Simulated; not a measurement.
**GdCl3 in the ReO3-type structure**

Level of theory: DFT, PBEsol, scalar-relativistic, collinear spin; plane waves to 420 eV with PAW datasets, 6×6×6 k-mesh, Gaussian smearing of 0.05 eV. The datasets are the program's generated set soft_2.

```
Gd Cl
1.0
     5.28252    0.00000    0.00000
     0.00000    5.28252    0.00000
     0.00000    0.00000    5.28252
Gd Cl
1 3
Direct
  0.00000 0.00000 0.00000
  0.50000 0.00000 0.00000
  0.00000 0.00000 0.50000
  0.00000 0.50000 0.00000
```

The start was a prototype's sites filled with these elements. The Crystallography Open Database lists the compound in space group P63/m, so this is a trial structure. The ideal cubic cell shuts out tilts of the octahedra, which such structures often take.

Magnetic state: ferromagnetic, site spin moments Gd 6.87 μB.

Elastic constants come from the stress of slightly strained cells with relaxed atoms, in GPa, Voigt order xx, yy, zz, yz, xz, xy in the Cartesian frame of the vectors above.

```
101.7   5.3   5.3   0.0   0.0   0.0
  5.3 101.7   5.3   0.0   0.0   0.0
  5.3   5.3 101.7   0.0   0.0   0.0
  0.0   0.0   0.0   6.0   0.0   0.0
  0.0   0.0   0.0   0.0   6.0   0.0
  0.0   0.0   0.0   0.0   0.0   6.0
```

Problem. Work out the Voigt, Reuss and Hill moduli.

Solution. Voigt: K = (C11 + C22 + C33 + 2(C12 + C13 + C23))/9 = 37 GPa, G = (C11 + C22 + C33 − C12 − C13 − C23 + 3(C44 + C55 + C66))/15 = 23 GPa. Reuss, from the compliances S = C⁻¹: K = 37 GPa, G = 9.2 GPa. Hill means: K = 37 GPa, G = 16.1 GPa.

Problem. And Young's modulus, Poisson's ratio, Pugh's ratio and the anisotropy?

Solution. E = 9KG/(3K + G) = 42 GPa, ν = (3K − 2G)/(6K + 2G) = 0.31, K/G = 2.33 (over the 1.75 that Pugh's rule, made for metals, takes as the line between brittle and ductile), universal anisotropy index 5G_V/G_R + K_V/K_R − 6 = 7.4. The eigenvalues of C are 6.0, 6.0, 6.0, 96, 96, 112 GPa, all positive.

Voigt's and Reuss's shear moduli differ by over a factor of two, so their mean gives no reliable sound velocity or Debye temperature.

For a cubic crystal three numbers say it all: C11 = 101.7, C12 = 5.3, C44 = 6.0 GPa. K = (C11 + 2C12)/3 = 37.4 GPa. The two shear moduli are C44 and C′ = (C11 − C12)/2 = 48.2 GPa, so Zener's ratio C44/C′ is 0.12: the crystal is stiffest along ⟨100⟩ and softest along ⟨111⟩. The Cauchy pressure C12 − C44 is -0.7 GPa; pair forces would make it zero if every atom sat on a centre of inversion, as here.

The equation of state, an independent route, gives B0 = 37 GPa, against 37 GPa here.

It took of the order of 2.9 core-minutes on a shared host.

 Spin–orbit coupling, which matters for such heavy elements, is left out. Site moments are of spin, integrated over atomic spheres. No antiparallel order was tried.
